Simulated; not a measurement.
# Nb2Br (P1): convergence with k mesh

Aim: find how far k mesh must go before the results for Nb2Br settle, at PBE. This setting moves, with any that are tied to it; all else stays.

Everything below comes from runs of the program. Logs are shortened: lines on timing, memory, paths and dates and some standing lists are left out, and cuts for length are marked.

### Step 1. The cell of the first run

The typed cell holds 3 atoms: a = 5.468 Å, b = 5.468 Å, c = 5.468 Å, α = 146.71°, β = 133.00°, γ = 58.81°.

The cell was built by a generator and needn't be a form met in nature.

The cell isn't the ideal one: atoms moved at random, drawn with an rms of 0.05 Å.

### Step 2. With k mesh 2 × 3 × 3

input.yaml

```yaml
crystal:
  lattice:
    - [-1.56632626, 2.18018703, 4.76375088]
    - [1.56632626, -2.18018703, 4.76375088]
    - [1.56632626, 2.18018703, -4.76375088]
  atoms:
    - { symbol: Nb, position: [0.664675, 0.64691, -0.005187] }
    - { symbol: Nb, position: [0.345483, 0.344299, 0.010209] }
    - { symbol: Br, position: [-0.002178, -0.016284, -0.011496] }
hamiltonian:
  xc: pbe
  pseudopotentials: { kind: paw }
kpoints:
  mp_grid: { grid: [2, 3, 3] }
scf:
  occupations: { method: gaussian, width: 0.1 }
output:
  forces: true
  stress: true
  eigenvalues: true
```

Potentials or basis: built-in PAW.

The run is started by

```console
$ dft run input.yaml --threads 2 --pin off --max-ram 5632MiB --backend cpu --events-out ev --progress --plain --runs-dir out
```

Wall time 1.1 s (2 threads of Arm Neoverse V1, shared host); peak memory 0.3 GiB.

Results:

- Free energy: -11885.3179 eV
- Pressure: -11.4 GPa
- Largest force: 0.518 eV/Å
- Band gap on the k mesh: none (metal or under the smearing width)

### Step 3. With k mesh 3 × 4 × 4

Changes to input.yaml since step 2:

```diff
@@ -13,3 +13,3 @@
 kpoints:
-  mp_grid: { grid: [2, 3, 3] }
+  mp_grid: { grid: [3, 4, 4] }
 scf:
```

Potentials or basis: built-in PAW.

The run is started by

```console
$ dft run input.yaml --threads 2 --pin off --max-ram 5632MiB --backend cpu --events-out ev --progress --plain --runs-dir out
```

It took 1.9 s on 2 threads of Arm Neoverse V1, shared host; peak memory 0.33 GiB.

What came out:

| Property | Result |
| --- | --- |
| Free energy | -11885.4456 eV |
| Pressure | -11.4 GPa |
| Largest force | 0.646 eV/Å |
| Band gap on the k mesh | none (metal or under the smearing width) |

### Step 4. With k mesh 3 × 4 × 5

Changes to input.yaml since step 3:

```diff
@@ -13,3 +13,3 @@
 kpoints:
-  mp_grid: { grid: [3, 4, 4] }
+  mp_grid: { grid: [3, 4, 5] }
 scf:
```

The run is started by

```console
$ dft run input.yaml --threads 2 --pin off --max-ram 5632MiB --backend cpu --events-out ev --progress --plain --runs-dir out
```

It took 2.4 s on 2 threads of Arm Neoverse V1, shared host; peak memory 0.34 GiB.

Results:

```yaml
Free_energy: -11885.4745 eV
Pressure: -11.7 GPa
Largest_force: 0.646 eV/Å
Band_gap_on_the_k_mesh: none (metal or under the smearing width)
```

### Step 5. With k mesh 4 × 5 × 6

Changes to input.yaml since step 4:

```diff
@@ -13,3 +13,3 @@
 kpoints:
-  mp_grid: { grid: [3, 4, 5] }
+  mp_grid: { grid: [4, 5, 6] }
 scf:
```

The run is started by

```console
$ dft run input.yaml --threads 2 --pin off --max-ram 5632MiB --backend cpu --events-out ev --progress --plain --runs-dir out
```

Run time: 4.1 s. Hardware: 2 threads of Arm Neoverse V1, shared host; peak memory 0.38 GiB.

Results:

```yaml
Free_energy: -11885.4882 eV
Pressure: -11.9 GPa
Largest_force: 0.571 eV/Å
Band_gap_on_the_k_mesh: none (metal or under the smearing width)
```

### Step 6. With k mesh 5 × 7 × 8

Changes to input.yaml since step 5:

```diff
@@ -13,3 +13,3 @@
 kpoints:
-  mp_grid: { grid: [4, 5, 6] }
+  mp_grid: { grid: [5, 7, 8] }
 scf:
```

Potentials or basis: built-in PAW.

The run is started by

```console
$ dft run input.yaml --threads 2 --pin off --max-ram 5632MiB --backend cpu --events-out ev --progress --plain --runs-dir out
```

Run time: 9.2 s. Hardware: 2 threads of Arm Neoverse V1, shared host; peak memory 0.46 GiB.

It converged, with:

```
Free energy            : -11885.4856 eV
Pressure               : -11.9 GPa
Largest force          : 0.605 eV/Å
Band gap on the k mesh : none (metal or under the smearing width)
```

### Step 7. With k mesh 6 × 8 × 9

Changes to input.yaml since step 6:

```diff
@@ -13,3 +13,3 @@
 kpoints:
-  mp_grid: { grid: [5, 7, 8] }
+  mp_grid: { grid: [6, 8, 9] }
 scf:
```

The run is started by

```console
$ dft run input.yaml --threads 2 --pin off --max-ram 5632MiB --backend cpu --events-out ev --progress --plain --runs-dir out
```

It took 14 s on 2 threads of Arm Neoverse V1, shared host; peak memory 0.54 GiB.

The run converged. Its results:

```
Free energy            : -11885.4898 eV
Pressure               : -11.9 GPa
Largest force          : 0.600 eV/Å
Band gap on the k mesh : none (metal or under the smearing width)
```

### Step 8. With k mesh 8 × 10 × 12

Changes to input.yaml since step 7:

```diff
@@ -13,3 +13,3 @@
 kpoints:
-  mp_grid: { grid: [6, 8, 9] }
+  mp_grid: { grid: [8, 10, 12] }
 scf:
```

The run is started by

```console
$ dft run input.yaml --threads 2 --pin off --max-ram 5632MiB --backend cpu --events-out ev --progress --plain --runs-dir out
```

Wall time 30 s (2 threads of Arm Neoverse V1, shared host); peak memory 0.82 GiB.

The run converged. Its results:

```yaml
Free_energy: -11885.4916 eV
Pressure: -11.9 GPa
Largest_force: 0.611 eV/Å
Band_gap_on_the_k_mesh: none (metal or under the smearing width)
```

### Step 9. With k mesh 9 × 12 × 14

Changes to input.yaml since step 8:

```diff
@@ -13,3 +13,3 @@
 kpoints:
-  mp_grid: { grid: [8, 10, 12] }
+  mp_grid: { grid: [9, 12, 14] }
 scf:
```

Potentials or basis: built-in PAW.

The run is started by

```console
$ dft run input.yaml --threads 2 --pin off --max-ram 5632MiB --backend cpu --events-out ev --progress --plain --runs-dir out
```

It took 47 s on 2 threads of Arm Neoverse V1, shared host; peak memory 1.1 GiB.

Results (log left out):

```
Free energy            : -11885.4907 eV
Pressure               : -11.9 GPa
Largest force          : 0.613 eV/Å
Band gap on the k mesh : none (metal or under the smearing width)
```

### Step 10. With k mesh 11 × 15 × 17

Changes to input.yaml since step 9:

```diff
@@ -13,3 +13,3 @@
 kpoints:
-  mp_grid: { grid: [9, 12, 14] }
+  mp_grid: { grid: [11, 15, 17] }
 scf:
```

Potentials or basis: built-in PAW.

The run is started by

```console
$ dft run input.yaml --threads 2 --pin off --max-ram 5632MiB --backend cpu --events-out ev --progress --plain --runs-dir out
```

Log:

```text
Warning: RAYON_NUM_THREADS=2 ignored (pool sized by the plan → 2); use --threads N
basis.fft_grid_basis auto: the FFT boxes are laid along the combinations [[1, 0, 1], [0, 1, 1], [0, 0, 1]] of the cell's own vectors, 4.360, 3.133 and 5.468 Å long. The dense box has 30×24×40 points. Along the cell's own vectors, as sized, it would have 40×40×40, 2.22 times as many. basis.fft_grid_basis: typed keeps the cell's own vectors: state it where this run's energies or levels are differenced outside the engine with another run's, or held beside a run that keeps those vectors.
Engine: dft, aarch64-unknown-linux-gnu
Pseudopotentials: kind: paw
Pseudopotential: Nb, paw, valence charge 13, recommended cutoff 420 eV (normal), Nb.paw
Pseudopotential: Br, paw, valence charge 7, recommended cutoff 420 eV (normal), Br.paw
Functional definition: PBE
  parameter kappa = 0.804
  parameter beta = 0.06672455060314922
  exchange = pbe_x(kappa = kappa, mu = beta*pi^2/3)
  correlation = pbe_c(beta = beta)
Crystal: 3 atoms, lattice volume = 65.071 Å³
Basis set: ecut = 420 eV, 1273 PW (Γ), FFT grids on a1+a3, a2+a3, a3, exchange–correlation on 60×48×80 points (8 copies of the dense FFT grid, shifted against one another)
Bands: 21, of which v1, the nominal top of the filled ones, is band 17 counted from 1 (16 counted from 0)
Symmetry: 1 space group operations
Space group: P1 (ITA 1), of the structure as read, at distance tolerance 4.0e-5 Å
k-points: 1403 of 2805 (time reversal used)
Non-local potential: Nb, projectors of the file, l = 0: 3, l = 1: 2, l = 2: 2, l = 3: 1
Non-local potential: Br, projectors of the file, l = 0: 2, l = 1: 2, l = 2: 2
PAW form: soft (Blöchl's): semilocal exchange-correlation on the pseudo side does not see the compensation charge
PAW one-centre angular grid: Nb, 590 points (default); XC on 64 Gauss nodes
PAW one-centre angular grid: Br, 110 points (default); XC on 64 Gauss nodes
Initial density: superposition of atomic densities (neutral atoms: chi_scale 0, normalization atom), corrected by the library's trained network
Initial wavefunctions: pseudopotential atomic-orbital guess
Functional: x = pbe(κ = 0.804, μ = 0.2195149727645171), c = pbe(β = 0.06672455060314922)
SCF iter   1: F=—  HF=-11885.496972 eV  |F-HF|=—  |Δ(HF+E_count)|=         —  Δρ=5.60e-3  dr2=2.67e-2  ethr=1.77e-3  ⟨swp⟩=5.5  Hψ=135927  notcnv=0
preconditioner: auto → Kerker (q_TF=auto, 2.436 Å⁻¹)  [metal: Δε(μ)=0.001 eV  Ē_g=5.889 eV  σ=0.100 eV  W_gap=0.01  n_scr=10 (ndim 8)  ℏωp=19.0 eV  f_vac=0.000  D(μ)=4.05/eV (n_scr^D=38)]
SCF iter   2: F=—  HF=-11885.492804 eV  |F-HF|=—  |Δ(HF+E_count)|=   4.17e-3  Δρ=3.09e-3  dr2=1.02e-2  ethr=8.09e-5  ⟨swp⟩=1.2  Hψ=41157  notcnv=0
SCF iter   3: F=—  HF=-11885.490682 eV  |F-HF|=—  |Δ(HF+E_count)|=   2.12e-3  Δρ=4.24e-4  dr2=1.80e-4  ethr=3.08e-5  ⟨swp⟩=2.0  Hψ=39952  notcnv=0
SCF iter   4: F=—  HF=-11885.490638 eV  |F-HF|=—  |Δ(HF+E_count)|=   4.35e-5  Δρ=1.18e-4  dr2=2.30e-5  ethr=5.47e-7  ⟨swp⟩=2.0  Hψ=41410  notcnv=0
SCF iter   5: F=—  HF=-11885.490634 eV  |F-HF|=—  |Δ(HF+E_count)|=   4.39e-6  Δρ=3.06e-5  dr2=5.62e-7  ethr=6.96e-8  ⟨swp⟩=2.0  Hψ=40293  notcnv=0
SCF iter   6: F=-11885.490634 eV  HF=-11885.490634 eV  |F-HF|=1.47e-9  |Δ(HF+E_count)|=   6.36e-8  Δρ=6.06e-6  dr2=2.32e-8  ethr=3.03e-10  ⟨swp⟩=7.0  Hψ=141669  notcnv=0
SCF 1 converged in 6 iterations: F = -11885.490634 eV  dr2 = 2.32e-8
SCF converged after 6 iterations
Free energy (F): -11885.490634 eV
Harris-Foulkes:  -11885.490634 eV  (|F-HF|=1.47e-9)
Internal energy: -11885.470349 eV  (E = F + TS)
E sigma→0 (E₀):  -11885.480491 eV
Entropy (-TS):   -0.020285 eV (-6.762 meV/atom)
Fermi energy:    12.997291 eV
--- Per-component energies (eV) ---
  E_band       = -242.905052
  E_kinetic    = 910.032755
  E_local      = -1900.228523  (includes V_loc(G=0)·N_el)
  E_nonlocal   = 312.245559
  E_hartree    = 591.631377
  E_xc         = -609.321068
  E_vxc        = -521.462741  (∫ρ·V_xc dr)
  E_paw        = -8393.877263  (= ΣΔE_a)
  E_vpaw       = -226.756479  (= ΣTr[D̂ρ^β])
  E_aug_tail   = 0.000011  (compensation charges beyond the density's cutoff)
  E_ewald      = -2795.953198
  E_smearing   = -0.020285  (= −TS)
  E_closure    = 0.000000  (closes the sum)
  Σ components = -11885.490634   (vs F -11885.490634, Δ=0.00e0)
--- Forces (eV/Å), atoms counted from 1 ---
  atom   1  Nb    -0.05336064     0.02367394     0.61310408
  atom   2  Nb     0.03576758     0.03162409    -0.58215873
  atom   3  Br     0.01759318    -0.05529155    -0.03092844
  max |Σ_I F_I| component: 1.69e-5 eV/Å
--- Stress (GPa, compression-positive) ---
      -12.493592       0.021894      -0.163346
        0.021894     -11.511568       0.025059
       -0.163346       0.025059     -11.757753
  P = ⅓ Tr σ = -11.9210 GPa (-119.210 kbar)
--- Band table (eV; the first three rows and the last of 1403) ---
  k-point 0: bands = ["-42.1761", "-42.0955", "-18.3376", "-18.3296", "-18.1024", "-18.0067", "-17.9463", "-17.9112", "-4.3670", "6.7590", "7.0996", "9.6343", "10.4176", "10.8885", "12.3587", "12.4326", "12.7508", "13.8632", "14.8073", "14.9047", "15.2343"]
  k-point 1: bands = ["-42.1740", "-42.0952", "-18.3365", "-18.3257", "-18.1035", "-18.0213", "-17.9540", "-17.9147", "-4.3363", "6.8054", "7.0430", "9.6956", "10.2573", "10.9591", "12.3499", "12.5842", "12.7281", "13.8715", "14.6811", "14.8945", "15.0433"]
  k-point 2: bands = ["-42.1680", "-42.0945", "-18.3336", "-18.3146", "-18.1079", "-18.0585", "-17.9890", "-17.9150", "-4.2480", "6.9295", "6.9410", "9.2970", "10.4891", "11.1694", "12.2818", "12.6337", "12.7707", "13.9335", "14.3088", "14.6753", "14.9044"]
  k-point 1402: bands = ["-42.1480", "-42.1129", "-18.3545", "-18.2991", "-18.1240", "-18.0264", "-18.0079", "-17.9352", "-4.1332", "6.1536", "7.2052", "9.4069", "10.6967", "11.4805", "12.7114", "12.8726", "12.9020", "13.3920", "13.9571", "14.1786", "15.2052"]
```

Wall time 87 s (2 threads of Arm Neoverse V1, shared host); peak memory 1.8 GiB.

Results:

```yaml
Free_energy: -11885.4906 eV
Pressure: -11.9 GPa
Largest_force: 0.616 eV/Å
Band_gap_on_the_k_mesh: none (metal or under the smearing width)
```

### Step 11. Result

```tsv
k mesh	energy less the tightest run, at zero smearing (meV/atom)	pressure (GPa)	largest force (eV/Å)	SCF cycles	CPU time (s)	peak memory (GiB)
2 × 3 × 3	59.44	-11.36	0.518	6	2.1	0.3
3 × 4 × 4	15.46	-11.44	0.646	6	3.6	0.33
3 × 4 × 5	5.12	-11.72	0.646	6	4.6	0.34
4 × 5 × 6	1.40	-11.86	0.571	6	8	0.38
5 × 7 × 8	1.99	-11.87	0.605	6	18	0.46
6 × 8 × 9	0.31	-11.91	0.600	6	27	0.54
8 × 10 × 12	-0.38	-11.93	0.611	6	58	0.82
9 × 12 × 14	-0.02	-11.91	0.613	6	92	1.1
11 × 15 × 17	0.00	-11.92	0.616	6	170	1.8
```

Against the tightest run, the energy stays within 1 meV/atom from 6 × 8 × 9 on; the pressure stays within 0.1 GPa from 4 × 5 × 6 on; the largest force stays within 0.005 eV/Å from 9 × 12 × 14 on. Meshes of other sizes hit other points, so gaps and Fermi surfaces needn't settle smoothly. The tightest run that finished is the yardstick and may itself not be fully converged.

Caveats: an odd number of electrons without spin polarisation forces a metal; a magnetic or distorted state may lie lower.
